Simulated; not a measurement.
**Two states of CaMnC₂O₆**

```
Ca Mn C O
1.0
     2.38767    4.13556    0.00000
    -2.38767    4.13556    0.00000
     0.00000   -2.75704    5.32874
Ca Mn C O
1 1 2 6
Direct
  0.00000 0.00000 0.00000
  0.50000 0.50000 0.50000
  0.24350 0.24350 0.73050
  0.75650 0.75650 0.26950
  0.48140 0.97190 0.73200
  0.27870 0.48140 0.73200
  0.97190 0.27870 0.73200
  0.51860 0.02810 0.26800
  0.72130 0.51860 0.26800
  0.02810 0.72130 0.26800
```

Method: r2SCAN, with U_eff = 6.04 eV on Mn d (all-electron-ortho-atomic projectors); PAW, plane waves to 500 eV, 5×5×5 Γ-centred mesh, gaussian occupations (width 0.0136 eV), atoms fixed.

State A: no moments (no spin polarisation). State B: Mn2 up (collinear spin).

Question: Compare the two self-consistent states.

Answer: State B is lower by 532.6 meV an atom at zero smearing.

| state | free energy (meV/atom) | largest moment in a small sphere (μB) | net moment (μB/cell) | gap on mesh (eV) | pressure (GPa) | largest force (eV/Å) |
| --- | --- | --- | --- | --- | --- | --- |
| A | 532.5 | 0.00 | 0.00 | metal | 16.0 | 5.10 |
| B | 0.0 | 4.26 | 5.00 | 5.33 | 24.0 | 4.55 |

Origin: a known structure type with other elements, at an estimated volume, so it need not be a known compound. Caveats: atoms or cell far from equilibrium; odd electron count without spin polarisation, so a magnetic state may lie lower; the Fermi level lies in a narrow band between gaps, which spin or distortion may split; the k mesh is coarse if the cell is a metal.

Of two timed runs behind this (inputs of 10 atoms), the shorter took 59 s of wall time and the longer 2 min, on 2 threads (processor not recorded). Launch command: `dft run input.yaml --threads 2 --pin off --max-ram 5120MiB --backend cpu --events-out ev --progress --plain --runs-dir out`. The program was a development build.
